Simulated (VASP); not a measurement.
# ZnSe (Stilleite): structure and properties in VASP, part 2 of 6

Wanted: the relaxed cell of ZnSe (Stilleite) and its properties. The start is a cell from a database of measured crystal structures.

VASP 6.6.1, plane waves and PAW; the level of theory is named at each step.

So far, gap on the k-mesh (eV): step 2 (full relaxation (rev-vdW-DF2)) 1.11. The relaxed cell has a = 5.693 Å (conventional setting).

## 4. Density, ELF and potential (rev-vdW-DF2)

Level of this step: rev-vdW-DF2; plane waves and PAW (Zn, Se) (VASP).

A single point on the relaxed cell gives a clean self-consistent state, with density, ELF and potential written out.

INCAR

```
SYSTEM = ZnSe
PREC = Accurate
ENCUT = 400
EDIFF = 1E-06
NELM = 100
ISMEAR = 0
SIGMA = 0.05
LREAL = .FALSE.
ALGO = Normal
GGA = MK
AGGAC = 0
LUSE_VDW = .TRUE.
PARAM1 = 0.1234
PARAM2 = 0.711357
ZAB_VDW = -1.8867
LASPH = .TRUE.
NBANDS = 15
LORBIT = 11
LWAVE = .FALSE.
LCHARG = .TRUE.
ISIF = 2
LELF = .TRUE.
LVHAR = .TRUE.
```

POSCAR

```
ZnSe
1.0
    0.0000000000      2.8464735137      2.8464735137
    2.8464735137      0.0000000000      2.8464735137
    2.8464735137      2.8464735137      0.0000000000
Zn Se
1 1
Direct
    0.0000000000      0.0000000000      0.0000000000
    0.2500000000      0.2500000000      0.2500000000
```

KPOINTS

```
Automatic mesh
0
Gamma
8 8 8
0 0 0
```

The projector-augmented-wave data sets are Zn and Se (PBE family, release 64).

Run with:

```bash
$ mpirun -np 2 vasp_std
```

What it wrote:

```text
[banner, memory and clock lines left out]
running    2 mpi-ranks, on    1 nodes
 distrk:  each k-point on    2 cores,    1 groups
 distr:  one band on    1 cores,    2 groups

 POSCAR found type information on POSCAR ZnSe
 POSCAR found :  2 types and       2 ions
 [... a notice as in an earlier step ...]

 [... a notice as in an earlier step ...]

 LDA part: xc-table for (Slater+PW92), standard interpolation
|                                                                             |
|           W    W    AA    RRRRR   N    N  II  N    N   GGGG   !!!           |
|           W    W   A  A   R    R  NN   N  II  NN   N  G    G  !!!           |
|           W    W  A    A  R    R  N N  N  II  N N  N  G       !!!           |
|           W WW W  AAAAAA  RRRRR   N  N N  II  N  N N  G  GGG   !            |
|           WW  WW  A    A  R   R   N   NN  II  N   NN  G    G                |
|           W    W  A    A  R    R  N    N  II  N    N   GGGG   !!!           |
|                                                                             |
|     The number of bands has been changed from the values supplied in        |
|     The orbitals not found in the WAVECAR file will be initialized with     |
|     random numbers, which is usually adequate. For correlated               |
|     calculations, however, you should redo the groundstate calculation.     |
|     I found NBANDS = 15. Now, NBANDS = 16.                                  |
|                                                                             |

 POSCAR, INCAR and KPOINTS ok, starting setup
 FFT: planning ... GRIDC
 FFT: planning ... GRID_SOFT
 FFT: planning ... GRID
 WAVECAR not read
 entering main loop
       N       E                     dE             d eps       ncg     rms          rms(c)
DAV:   1     0.809181964902E+02    0.80918E+02   -0.75856E+03   936   0.107E+03
DAV:   2     0.241629501217E+01   -0.78502E+02   -0.74033E+02  1040   0.219E+02
DAV:   3    -0.213524739678E+01   -0.45515E+01   -0.45367E+01  1088   0.555E+01
DAV:   4    -0.216845256277E+01   -0.33205E-01   -0.33202E-01  1192   0.515E+00
DAV:   5    -0.216860918498E+01   -0.15662E-03   -0.15662E-03  1080   0.312E-01    0.449E+00
DAV:   6    -0.189657338700E+01    0.27204E+00   -0.53657E-01  1376   0.229E+01    0.341E+00
DAV:   7    -0.187844964749E+01    0.18124E-01   -0.14211E-01  1120   0.337E+00    0.146E+00
DAV:   8    -0.187763155574E+01    0.81809E-03   -0.36115E-03  1248   0.611E-01    0.439E-01
DAV:   9    -0.187757291169E+01    0.58644E-04   -0.84929E-04  1040   0.234E-01    0.625E-02
DAV:  10    -0.187761107943E+01   -0.38168E-04   -0.10325E-04  1168   0.744E-02    0.182E-02
DAV:  11    -0.187760603870E+01    0.50407E-05   -0.18191E-05  1048   0.338E-02    0.304E-03
DAV:  12    -0.187760633965E+01   -0.30095E-06   -0.20241E-06  1080   0.864E-03
   1 F= -.18776063E+01 E0= -.18776063E+01  d E =-.233523E-13
```

Elapsed: 22 s, on 2 MPI ranks of AMD EPYC 7R43, shared host; peak memory 0.43 GiB.

From OUTCAR (step 4):

```text
The static configuration has the point symmetry T_d .

 Found     29 irreducible k-points:

   k-points           NKPTS =     29   k-points in BZ     NKDIM =     29   number of bands    NBANDS=     16

   NELECT =      18.0000    total number of electrons

 E-fermi :   1.6381

 k-point     1 :       0.0000    0.0000    0.0000
  band No.  band energies     occupation
    ...
      5      -4.8301      2.00000
      6      -4.8301      2.00000
      7       1.3999      2.00000
      8       1.3999      2.00000
      9       1.3999      2.00000
     10       2.5088      0.00000
     11       7.1742      0.00000
     12       7.1742      0.00000
     13       7.1742      0.00000
     14      11.1308      0.00000
    ...

 k-point     2 :       0.1250    0.0000    0.0000
  band No.  band energies     occupation
    ...
      5      -4.8313      2.00000
      6      -4.8313      2.00000
      7       0.0579      2.00000
      8       1.2516      2.00000
      9       1.2516      2.00000
     10       3.5295      0.00000
     11       7.0897      0.00000
     12       7.4223      0.00000
     13       7.4224      0.00000
     14      12.0075      0.00000
    ...

Total vdW correction in eV:      3.3263381

  Total       -0.0016299     -0.0016299     -0.0016299      0.0000000     -0.0000000     -0.0000000
  in kB       -0.0566140     -0.0566140     -0.0566140      0.0000000     -0.0000000     -0.0000000
  external PRESSURE =      -0.0566140 kB  Pullay stress =       0.0000000 kB

  FREE ENERGIE OF THE ION-ELECTRON SYSTEM (eV)
  ---------------------------------------------------
  free  energy   TOTEN  =        -1.8776063397 eV

  energy  without entropy=       -1.8776063397  energy(sigma->0) =       -1.87760634

Total vdW correction in eV:      3.3263572

[... 10 parts as in an earlier step ...]

[... 4 further parts left out ...]
```

This step gave:

```yaml
scf_cycles: 12
bands: 16
fermi_energy: 1.638 eV
pressure: -0.005661 GPa
```

Valence electrons inside each PAW sphere by angular momentum. Sphere charges, by row:

| atom | s (e) | p (e) | d (e) | tot (e) |
| --- | --- | --- | --- | --- |
| Zn1 | 0.539 | 0.438 | 9.787 | 10.76 |
| Se2 | 1.443 | 2.411 | 0.029 | 3.884 |

Electrostatic potential energy in the ac plane of a cell with a along [110], b along [-110] and c along [001] of the cube at fractional y = 0.000, with atoms of Zn and Se within 0.2 Å of it. With pseudopotentials it is smooth inside the atoms' cores, unlike the true potential.

Values in eV, 9 rows by 16 columns, each cell a mean:
```
 -8  -9  -2  -7  -9  -3  -7  -9  -8  -9  -2  -7  -9  -3  -7  -9
 -4  -2 -15 -40 -39 -27  -2  -3  -4  -2 -15 -40 -39 -27  -2  -3
  3   1 -19 -40 -35 -32  -1   3   3   1 -19 -40 -35 -32  -1   3
  5   4  -1 -16 -19  -5   3   4   5   4  -1 -16 -19  -5   3   4
  5   5   4   3   3   4   4   5   5   5   4   3   3   4   4   5
  5   5   4   4   4   4   5   5   5   5   4   4   4   4   5   5
  3   3   4   4   4   4   4   3   3   3   4   4   4   4   4   3
 -7  -3   2   4   4   3  -1  -6  -7  -3   2   4   4   3  -1  -6
 -7 -10   0   3   3   1  -8  -8  -7 -10   0   3   3   1  -8  -8
```
Columns run along a (8.1 Å; values clipped at the 3rd and 97th percentile), rows up along c (5.7 Å), edges of the conventional cell, whose origin can differ from the input's. Atoms in or near the plane, at fractional coordinates: Zn at (0.50, 0.00), Zn at (0.00, 0.00), Se at (0.75, 0.75), Se at (0.25, 0.75).

ELF in the ac plane of a cell with a along [110], b along [-110] and c along [001] of the cube at fractional y = 0.000, with atoms of Zn and Se within 0.2 Å of it. It is the smooth field of the valence electrons, not physical close to the nuclei.

Values, 9 rows by 16 columns, each cell a mean:
```
0.06 0.19 0.52 0.77 0.78 0.65 0.27 0.09 0.06 0.19 0.52 0.77 0.78 0.65 0.27 0.09
0.19 0.44 0.84 0.77 0.71 0.86 0.61 0.23 0.19 0.44 0.84 0.77 0.71 0.86 0.61 0.23
0.14 0.54 0.81 0.70 0.63 0.81 0.68 0.23 0.14 0.54 0.81 0.70 0.63 0.81 0.68 0.23
0.04 0.29 0.65 0.79 0.81 0.72 0.42 0.08 0.04 0.29 0.65 0.79 0.81 0.72 0.42 0.08
0.01 0.05 0.21 0.40 0.44 0.28 0.09 0.02 0.01 0.05 0.21 0.40 0.44 0.28 0.09 0.02
0.04 0.03 0.03 0.05 0.05 0.03 0.02 0.03 0.04 0.03 0.03 0.05 0.05 0.03 0.02 0.03
0.13 0.10 0.04 0.01 0.01 0.03 0.08 0.12 0.13 0.10 0.04 0.01 0.01 0.03 0.08 0.12
0.17 0.18 0.12 0.05 0.04 0.09 0.17 0.18 0.17 0.18 0.12 0.05 0.04 0.09 0.17 0.18
0.03 0.16 0.21 0.29 0.31 0.23 0.19 0.05 0.03 0.16 0.21 0.29 0.31 0.23 0.19 0.05
```
Columns run along a (8.1 Å), rows up along c (5.7 Å), edges of the conventional cell, whose origin can differ from the input's. Atoms in or near the plane, at fractional coordinates: Zn at (0.50, 0.00), Zn at (0.00, 0.00), Se at (0.75, 0.75), Se at (0.25, 0.75).

Valence density in the ac plane of a cell with a along [110], b along [-110] and c along [001] of the cube at fractional y = 0.000, with atoms of Zn and Se within 0.2 Å of it. It is the smooth field of the valence electrons, not physical close to the nuclei.

Values in e/Å³, 9 rows by 16 columns, each cell a mean:
```
 8  1  0  0  0  0  1  6  8  1  0  0  0  0  1  6
 0  0  1  1  1  1  0  0  0  0  1  1  1  1  0  0
 0  0  1  1  0  1  0  0  0  0  1  1  0  1  0  0
 0  0  0  1  1  0  0  0  0  0  0  1  1  0  0  0
 0  0  0  0  0  0  0  0  0  0  0  0  0  0  0  0
 0  0  0  0  0  0  0  0  0  0  0  0  0  0  0  0
 0  0  0  0  0  0  0  0  0  0  0  0  0  0  0  0
 1  0  0  0  0  0  0  1  1  0  0  0  0  0  0  1
12  2  0  0  0  0  1  8 12  2  0  0  0  0  1  8
```
Columns run along a (8.1 Å), rows up along c (5.7 Å), edges of the conventional cell, whose origin can differ from the input's. Atoms in or near the plane, at fractional coordinates: Zn at (0.50, 0.00), Zn at (0.00, 0.00), Se at (0.75, 0.75), Se at (0.25, 0.75).

In this run the pressure is -0.01 GPa, small enough to go on.

## 5. Bands along the symmetry lines (rev-vdW-DF2)

Levels along the symmetry lines show where the bands peak and cross; KPOINTS_OPT computes them in the converged potential.

Changes to INCAR since step 4:

```diff
@@ -16,8 +16,6 @@
 LASPH = .TRUE.
-NBANDS = 15
+NBANDS = 21
 LORBIT = 11
 LWAVE = .FALSE.
-LCHARG = .TRUE.
-ISIF = 2
-LELF = .TRUE.
-LVHAR = .TRUE.
+LCHARG = .FALSE.
+KPAR = 2
```

POSCAR is that of step 4.

KPOINTS is that of step 4.

KPOINTS_OPT

```
Line mode
16
Line-mode
Reciprocal
  0.00000000   0.00000000   0.00000000 GAMMA
  0.50000000   0.00000000   0.50000000 X

  0.50000000   0.00000000   0.50000000 X
  0.50000000   0.25000000   0.75000000 W

  0.50000000   0.25000000   0.75000000 W
  0.37500000   0.37500000   0.75000000 K

  0.37500000   0.37500000   0.75000000 K
  0.00000000   0.00000000   0.00000000 GAMMA

  0.00000000   0.00000000   0.00000000 GAMMA
  0.50000000   0.50000000   0.50000000 L

  0.50000000   0.50000000   0.50000000 L
  0.62500000   0.25000000   0.62500000 U

  0.62500000   0.25000000   0.62500000 U
  0.50000000   0.25000000   0.75000000 W

  0.50000000   0.25000000   0.75000000 W
  0.50000000   0.50000000   0.50000000 L

  0.50000000   0.50000000   0.50000000 L
  0.37500000   0.37500000   0.75000000 K

  0.62500000   0.25000000   0.62500000 U
  0.50000000   0.00000000   0.50000000 X
```

Run with:

```bash
$ mpirun -np 2 vasp_std
```

What it wrote:

```text
[... set-up lines as in an earlier step ...]
 entering main loop
       N       E                     dE             d eps       ncg     rms          rms(c)
DAV:   1     0.960945793541E+02    0.96095E+02   -0.71115E+03  1231   0.815E+02
DAV:   2     0.515895534549E+01   -0.90936E+02   -0.83471E+02  1253   0.205E+02
DAV:   3    -0.209599278776E+01   -0.72549E+01   -0.71809E+01  1453   0.562E+01
DAV:   4    -0.216837563893E+01   -0.72383E-01   -0.72355E-01  1411   0.566E+00
DAV:   5    -0.216860918248E+01   -0.23354E-03   -0.23354E-03  1423   0.318E-01    0.449E+00
DAV:   6    -0.189824007405E+01    0.27037E+00   -0.36427E-01  1638   0.174E+01    0.341E+00
DAV:   7    -0.187859334615E+01    0.19647E-01   -0.10652E-01  1411   0.246E+00    0.147E+00
DAV:   8    -0.187763839528E+01    0.95495E-03   -0.34405E-03  1656   0.587E-01    0.430E-01
DAV:   9    -0.187757278711E+01    0.65608E-04   -0.93017E-04  1333   0.191E-01    0.634E-02
DAV:  10    -0.187761508989E+01   -0.42303E-04   -0.11532E-04  1403   0.602E-02    0.200E-02
DAV:  11    -0.187760600034E+01    0.90895E-05   -0.18286E-05  1442   0.311E-02    0.382E-03
DAV:  12    -0.187760633303E+01   -0.33269E-06   -0.24374E-06  1423   0.791E-03
   1 F= -.18776063E+01 E0= -.18776063E+01  d E =-.427095E-17
 Start KPOINTS_OPT (optional k-point list driver)
k-point batch [1-29\160]
       N       E                     dE             ncg
DAV:   1     0.699758131745E+03   -0.11561E+05     1231
DAV:   2    -0.201688146738E+04   -0.27166E+04     1281
DAV:   3    -0.223068701824E+04   -0.21381E+03     1412
DAV:   4    -0.223273532051E+04   -0.20483E+01     1482
DAV:   5    -0.223274141458E+04   -0.60941E-02     1391
DAV:   6    -0.223274144702E+04   -0.32439E-04     1452
DAV:   7    -0.223274144722E+04   -0.20692E-06     1175
[...]
k-point batch [146-160\160]
       N       E                     dE             ncg
DAV:   1     0.824117154679E+04   -0.85662E+04      651
DAV:   2     0.685443233973E+04   -0.13867E+04      658
DAV:   3     0.674643562733E+04   -0.10800E+03      787
DAV:   4     0.674540062923E+04   -0.10350E+01      725
DAV:   5     0.674539751167E+04   -0.31176E-02      741
DAV:   6     0.674539749370E+04   -0.17969E-04      720
DAV:   7     0.674539749357E+04   -0.12570E-06      606
```

The job ended after 67 s (2 MPI ranks; peak memory 0.57 GiB; 2 min of CPU time).

OUTCAR, selected parts (step 5):

```text
   k-points           NKPTS =     29   k-points in BZ     NKDIM =     29   number of bands    NBANDS=     21

   NELECT =      18.0000    total number of electrons

 E-fermi :   1.6796

 k-point     1 :       0.0000    0.0000    0.0000
  band No.  band energies     occupation
    ...
      5      -4.8301      2.00000
      6      -4.8301      2.00000
      7       1.3999      2.00000
      8       1.3999      2.00000
      9       1.3999      2.00000
     10       2.5088      0.00000
     11       7.1741      0.00000
     12       7.1741      0.00000
     13       7.1741      0.00000
     14      11.1309      0.00000
    ...

Total vdW correction in eV:      3.3263458

  Total        0.0001628      0.0001628      0.0001628      0.0000000      0.0000000     -0.0000000
  in kB        0.0056537      0.0056537      0.0056537      0.0000000      0.0000000     -0.0000000
  external PRESSURE =       0.0056537 kB  Pullay stress =       0.0000000 kB

  FREE ENERGIE OF THE ION-ELECTRON SYSTEM (eV)
  ---------------------------------------------------
  free  energy   TOTEN  =        -1.8776063330 eV

  energy  without entropy=       -1.8776063330  energy(sigma->0) =       -1.87760633

Total vdW correction in eV:      3.3263498

[... 9 parts as in an earlier step ...]

[... 8 further parts left out ...]
```

Spin-orbit coupling is off here; it would split degenerate levels, and it lifts a valence top of Se p states by about 0.1 eV.

This step gave:

- bands: 21
- Fermi energy: 1.680 eV
- pressure: 5.65e-4 GPa
- least gap on mesh and path: 1.109 eV
- least direct gap on mesh and path: 1.109 eV

The electronic bands at the labelled points (eV, zero at the valence-band top; v1 is the highest filled band, c1 the lowest empty one):

| point | v4 | v3 | v2 | v1 | c1 | c2 | c3 | c4 |
| --- | --- | --- | --- | --- | --- | --- | --- | --- |
| Γ | -6.23 | 0.00 | 0.00 | 0.00 | 1.11 | 5.77 | 5.77 | 5.77 |
| 0.53 of the way | -6.20 | -3.09 | -1.33 | -1.33 | 3.77 | 3.92 | 8.19 | 8.19 |
| X | -6.06 | -4.73 | -2.14 | -2.14 | 2.93 | 3.39 | 10.53 | 11.08 |
| 0.53 of the way | -5.99 | -4.69 | -2.47 | -2.41 | 3.92 | 4.30 | 8.90 | 9.04 |
| W | -5.94 | -4.64 | -2.73 | -2.61 | 5.41 | 5.43 | 6.86 | 7.65 |
| 0.47 of the way | -5.96 | -4.66 | -2.93 | -2.17 | 4.34 | 5.52 | 7.66 | 8.27 |
| K | -5.98 | -4.68 | -3.04 | -1.75 | 3.51 | 5.50 | 8.93 | 9.17 |
| 0.53 of the way | -6.21 | -3.14 | -1.54 | -0.42 | 3.54 | 5.76 | 6.53 | 6.66 |
| Γ | -6.23 | 0.00 | 0.00 | 0.00 | 1.11 | 5.77 | 5.77 | 5.77 |
| 0.53 of the way | -6.23 | -3.26 | -0.51 | -0.51 | 2.62 | 6.42 | 6.42 | 6.64 |
| L | -6.08 | -5.16 | -0.85 | -0.85 | 2.43 | 6.34 | 6.34 | 8.42 |
| 0.47 of the way | -6.04 | -4.94 | -2.08 | -1.18 | 3.60 | 5.75 | 7.22 | 8.28 |
| U | -5.98 | -4.68 | -3.04 | -1.75 | 3.51 | 5.50 | 8.93 | 9.17 |
| 0.47 of the way | -5.96 | -4.66 | -2.96 | -2.09 | 4.16 | 5.52 | 7.84 | 8.40 |
| W | -5.94 | -4.64 | -2.73 | -2.61 | 5.41 | 5.43 | 6.86 | 7.65 |
| 0.47 of the way | -6.02 | -4.81 | -2.48 | -1.51 | 4.24 | 5.47 | 7.29 | 8.70 |
| L | -6.08 | -5.16 | -0.85 | -0.85 | 2.43 | 6.34 | 6.34 | 8.42 |
| 0.47 of the way | -6.04 | -4.94 | -2.08 | -1.18 | 3.60 | 5.75 | 7.22 | 8.28 |
| K | -5.98 | -4.68 | -3.04 | -1.75 | 3.51 | 5.50 | 8.93 | 9.17 |
| jump to U | -5.98 | -4.68 | -3.04 | -1.75 | 3.51 | 5.50 | 8.93 | 9.17 |
| 0.53 of the way | -6.03 | -4.71 | -2.48 | -2.05 | 3.17 | 3.90 | 9.87 | 10.45 |
| X | -6.06 | -4.73 | -2.14 | -2.14 | 2.93 | 3.39 | 10.53 | 11.08 |

Of the projections kept (Zn, Se), the largest for each band there; the rest of the weight can lie on other orbitals:

| point | v4 | v3 | v2 | v1 | c1 | c2 | c3 | c4 |
| --- | --- | --- | --- | --- | --- | --- | --- | --- |
| Γ | Zn 1.00 | Se 0.79 | Se 0.79 | Se 0.79 | Zn 0.56 | Zn 0.74 | Zn 0.74 | Zn 0.74 |
| X | Zn 0.98 | Zn 0.64 | Se 0.75 | Se 0.75 | Zn 0.65 | Zn 0.65 | Se 0.81 | Zn 0.53 |
| W | Zn 0.97 | Zn 0.56 | Se 0.66 | Se 0.74 | Se 0.70 | Se 0.54 | Zn 0.68 | Zn 0.53 |
| K | Zn 0.97 | Zn 0.56 | Se 0.69 | Se 0.75 | Zn 0.65 | Se 0.58 | Se 0.66 | Zn 0.50 |
| Γ | Zn 1.00 | Se 0.79 | Se 0.79 | Se 0.79 | Zn 0.56 | Zn 0.74 | Zn 0.74 | Zn 0.74 |
| L | Zn 0.98 | Se 0.55 | Se 0.76 | Se 0.76 | Zn 0.66 | Zn 0.65 | Zn 0.65 | Se 0.77 |

The path finds the gap of the mesh within 0.02 eV, so the mesh comes close to both band edges.

(Continued in part 3 of 6.)

[Lines on the potential files, build, host, timing and source positions are cut from VASP's logs without a mark.]

[Logs are printed without paths, hosts, clocks, repeated set-up lines and the standing remarks that a program may print on its own settings, such as how far it seeks lower states.]

[Hosts, paths, dates, database ids (printed as entryN), source tags and the programs' standing remarks are cut or masked in the printed files.]

[A measured line is paired with the nearest computed mode of its activity, which favours agreement.]

[In band tables of VASP the shares of atoms and orbitals are scaled to a sum of 1 inside the atoms' spheres.]
